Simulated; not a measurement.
All numbers below come from an electronic-structure code, DFT PBE, scalar-relativistic, plane waves, PAW. Settings: cutoff 420 eV, Γ-centred meshes spaced at most about 0.3 Å⁻¹ (2π included), Gaussian smearing. No spin polarisation.

Temperature and zero-point effects are left out.

Two forms of InAg4Cl3 were relaxed alike.

A.

```cif
data_structure
_symmetry_space_group_name_H-M 'R3m:H'
_symmetry_Int_Tables_number 160
_cell_length_a 7.4325
_cell_length_b 7.4325
_cell_length_c 15.3401
_cell_angle_alpha 90.000
_cell_angle_beta 90.000
_cell_angle_gamma 120.000
_cell_volume 733.88
loop_
_atom_site_label
_atom_site_type_symbol
_atom_site_symmetry_multiplicity
_atom_site_Wyckoff_symbol
_atom_site_fract_x
_atom_site_fract_y
_atom_site_fract_z
_atom_site_occupancy
In1 In 3 a 0.33333 0.66667 0.86133 1
Ag1 Ag 3 a 0.33333 0.66667 0.19314 1
Ag2 Ag 9 b 0.20846 0.79154 0.33937 1
Cl1 Cl 9 b 0.17025 0.82975 0.07758 1
```

B.

```cif
data_structure
_symmetry_space_group_name_H-M 'R3m:H'
_symmetry_Int_Tables_number 160
_cell_length_a 6.0066
_cell_length_b 6.0066
_cell_length_c 20.4424
_cell_angle_alpha 90.000
_cell_angle_beta 90.000
_cell_angle_gamma 120.000
_cell_volume 638.73
loop_
_atom_site_label
_atom_site_type_symbol
_atom_site_symmetry_multiplicity
_atom_site_Wyckoff_symbol
_atom_site_fract_x
_atom_site_fract_y
_atom_site_fract_z
_atom_site_occupancy
In1 In 3 a 0.00000 0.00000 0.08538 1
Ag1 Ag 9 b 0.15368 0.84632 0.21656 1
Ag2 Ag 3 a 0.00000 0.00000 0.32660 1
Cl1 Cl 3 a 0.33333 0.66667 0.30906 1
Cl2 Cl 3 a 0.33333 0.66667 0.11426 1
Cl3 Cl 3 a 0.66667 0.33333 0.18101 1
```

Problem. Which would you expect to be lower, and how large is the difference?

Solution. A is lower, by 75 meV/atom. A has space group R3m (No. 160), 30.6 Å³/atom and a gap of 2.26 eV on its mesh; B has space group R3m (No. 160), 26.6 Å³/atom and a gap of 1.39 eV. Counting Cl atoms around Ag and In (those within 1.25 times the shortest such distance or 1.15 times the sum of covalent radii; a plus sign parts nearer from farther groups; the shortest distance is added where it is long for a bond; a slash parts the counts of unlike sites), A has In 3, Ag 2/3 and B has In 3+6 from 3.5 Å, Ag 1/2+2. The lower one is the more open, so pressure narrows the difference. In A, In is surrounded by 3 Cl at 2.83 Å; Ag on a site of symmetry 3m has 3 Cl at 2.75 Å and 3 Ag at 2.76 Å; Cl has 3 Ag at 2.68–2.75 Å and 1 In at 2.83 Å; 1 more site not described. In B, In has 3 Ag at 3.12 Å and 3 Cl at 3.52 Å; Ag on a site of symmetry m has 2 Cl at 2.66–2.80 Å, 3 Ag at 2.76–2.77 Å, 2 Cl at 3.09 Å, 1 In at 3.12 Å and 2 Ag at 3.24 Å; Cl on its first site is surrounded by 3 Ag at 2.66 Å; 3 more sites not described. Both come from invented guesses.

Kohn–Sham gaps at this level usually fall short of measured ones. Cells relaxed within their symmetry can be saddle points.
